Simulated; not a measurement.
An ordered 4-atom cell of Li2ICl on the rocksalt lattice (P4/mmm), relaxed with r2SCAN: 8 runs in a plane-wave code, each a construction of maximally localised Wannier functions. It is tetragonal, P4/mmm (No. 123); a = 4.019 Å, c = 5.575 Å in the conventional setting, 22.52 Å³ an atom. Around Cl lie 6 Li at 2.79–2.84 Å; around Li lie 2 Cl at 2.79 Å and 4 I at 2.84 Å; around I lie 6 Li at 2.79–2.84 Å; around Li lie 2 I at 2.79 Å and 4 Cl at 2.84 Å. Note: simulated data, non-magnetic, for a generated structure that need not be the stable one.

```xyz
4
Lattice="4.0195 0.0000 0.0000 0.0000 4.0195 0.0000 0.0000 0.0000 5.5745" Properties=species:S:1:pos:R:3 pbc="T T T"
Cl    0.0000    0.0000    0.0000
Li    0.0000    0.0000    2.7873
I     2.0097    2.0097    2.7873
Li    2.0097    2.0097    0.0000
```

Windows count from the top of the filled bands; a dash means that no such window was set (without an outer window there is no disentanglement).

```json
{"functional": "PBE", "SCF mesh": "6×6×4", "trial orbitals": "Cl s, Cl p, I s, I p", "functions": "8", "mesh": "4×4×4", "window (eV)": "–", "frozen (eV)": "–", "Ω total (Å²)": "10.72", "Ω invariant (Å²)": "8.67", "largest spread (Å²)": "1.63", "least projectability": "0.97", "interpolation miss of the model's filled bands (eV, to the nearest computed level)": "0.041"}
{"functional": "PBE", "SCF mesh": "6×6×4", "trial orbitals": "Cl s, Cl p, I s, I p", "functions": "8", "mesh": "4×4×2", "window (eV)": "–", "frozen (eV)": "–", "Ω total (Å²)": "10.42", "Ω invariant (Å²)": "8.38", "largest spread (Å²)": "1.58", "least projectability": "0.97", "interpolation miss of the model's filled bands (eV, to the nearest computed level)": "0.039"}
{"functional": "PBE", "SCF mesh": "6×6×4", "trial orbitals": "Cl s, Cl p, I s, I p", "functions": "8", "mesh": "6×6×4", "window (eV)": "–", "frozen (eV)": "–", "Ω total (Å²)": "11.00", "Ω invariant (Å²)": "8.93", "largest spread (Å²)": "1.68", "least projectability": "0.97", "interpolation miss of the model's filled bands (eV, to the nearest computed level)": "0.009"}
{"functional": "PBE", "SCF mesh": "6×6×4", "trial orbitals": "Cl p, I p", "functions": "6", "mesh": "4×4×4", "window (eV)": "–", "frozen (eV)": "–", "Ω total (Å²)": "10.60", "Ω invariant (Å²)": "10.58", "largest spread (Å²)": "2.15", "least projectability": "0.95", "interpolation miss of the model's filled bands (eV, to the nearest computed level)": "0.039"}
{"functional": "r2SCAN", "SCF mesh": "6×6×4", "trial orbitals": "Cl s, Cl p, I s, I p", "functions": "8", "mesh": "4×4×4", "window (eV)": "–", "frozen (eV)": "–", "Ω total (Å²)": "10.49", "Ω invariant (Å²)": "8.42", "largest spread (Å²)": "1.59", "least projectability": "0.98", "interpolation miss of the model's filled bands (eV, to the nearest computed level)": "0.035"}
{"functional": "r2SCAN", "SCF mesh": "6×6×4", "trial orbitals": "Cl p, I p", "functions": "6", "mesh": "4×4×4", "window (eV)": "–", "frozen (eV)": "–", "Ω total (Å²)": "10.38", "Ω invariant (Å²)": "10.36", "largest spread (Å²)": "2.11", "least projectability": "0.95", "interpolation miss of the model's filled bands (eV, to the nearest computed level)": "0.033"}
{"functional": "HSE06", "SCF mesh": "4×4×4", "trial orbitals": "Cl s, Cl p, I s, I p", "functions": "8", "mesh": "4×4×4", "window (eV)": "–", "frozen (eV)": "–", "Ω total (Å²)": "10.51", "Ω invariant (Å²)": "8.44", "largest spread (Å²)": "1.60", "least projectability": "0.98", "interpolation miss of the model's filled bands (eV, to the nearest computed level)": "–"}
{"functional": "HSE06", "SCF mesh": "4×4×4", "trial orbitals": "Cl p, I p", "functions": "6", "mesh": "4×4×4", "window (eV)": "–", "frozen (eV)": "–", "Ω total (Å²)": "10.40", "Ω invariant (Å²)": "10.38", "largest spread (Å²)": "2.11", "least projectability": "0.95", "interpolation miss of the model's filled bands (eV, to the nearest computed level)": "–"}
```

For Cl s, Cl p, I s, I p with PBE the spread goes 10.42 Å² (4×4×2), 10.72 Å² (4×4×4), 11.00 Å² (6×6×4): finite differences on a coarse mesh understate it.

Spin-orbit coupling is left out, which matters wherever the heavy atoms make up the band edges.

Time and hardware: 8 timed runs behind this (inputs of 4 atoms) needed 2.1 to 77 s of wall time each (median 3.7 s), on 4 threads of Arm Neoverse V2. Launch command: `dft run input.yaml --threads 4 --pin off --max-ram 3686MiB --backend cpu --events-out ev --progress --plain --runs-dir out`. The hosts were shared, so the times are rough. The program was a development build.
